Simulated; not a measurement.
From the elastic tensor of Cd4Te3Se to moduli and sound speeds

Theory: DFT PBE, scalar-relativistic, plane waves, PAW. Settings: 420 eV plane-wave cutoff, Γ-centred 6×6×6 mesh, fixed occupations. No spin polarisation.

Space group P-43m (No. 215), cubic, a = 6.513 Å. Cd has 1 Se at 2.72 Å and 3 Te at 2.85 Å; Te has 4 Cd at 2.85 Å; around Se lie 4 Cd at 2.72 Å.

The structure comes from a generated guess, relaxed at this level; another structure or a mixture of phases may lie lower. Spin–orbit coupling is left out, which matters for heavy elements.

Relaxed-ion constants (GPa, on the Cartesian axes of the calculation):
```
48.3 31.6 31.6  0.0  0.0  0.0
31.6 48.3 31.6  0.0  0.0  0.0
31.6 31.6 48.3  0.0  0.0  0.0
 0.0  0.0  0.0 19.0  0.0  0.0
 0.0  0.0  0.0  0.0 19.0  0.0
 0.0  0.0  0.0  0.0  0.0 19.0
```

Density 5.477 g/cm³; 8 atoms in 276.33 Å³.

With S = C⁻¹: B_V = (C11+C22+C33+2(C12+C13+C23))/9, G_V = (C11+C22+C33−C12−C13−C23+3(C44+C55+C66))/15, 1/B_R = S11+S22+S33+2(S12+S13+S23), 15/G_R = 4(S11+S22+S33−S12−S13−S23)+3(S44+S55+S66); Hill is their mean. Then v_l = √((B+4G/3)/ρ), v_t = √(G/ρ), v_m = [(2/v_t³+1/v_l³)/3]^(−1/3) and Θ = (ħ/k_B)·v_m·(6π²n/V)^(1/3) for n atoms in the volume V; E = 9BG/(3B+G), ν = (3B−2G)/(2(3B+G)) and A^U = 5G_V/G_R + B_V/B_R − 6.

```
Bulk modulus, Voigt / Reuss / Hill          : 37.2 / 37.2 / 37.2 GPa
Shear modulus, Voigt / Reuss / Hill         : 14.7 / 12.6 / 13.7 GPa
Young's modulus                             : 37 GPa
Poisson ratio                               : 0.336
Pugh ratio B/G                              : 2.72 (over 1.75, the rule of thumb for ductile)
Universal anisotropy index                  : 0.85
Longitudinal and transverse sound speeds    : 3180 and 1580 m/s
Debye temperature from the mean sound speed : 162 K
```

A run of the PBE elastic-constant calculation behind this (8 atoms in its input) took 6.2 min on 4 threads of Intel Xeon 6975P-C (Granite Rapids), with a peak memory of 2.3 GiB. Launch command: `dft run input.yaml --threads 4 --pin off --max-ram 8192MiB --backend cpu --events-out ev --progress --plain --runs-dir out`. The host was shared, and the program was a development build.
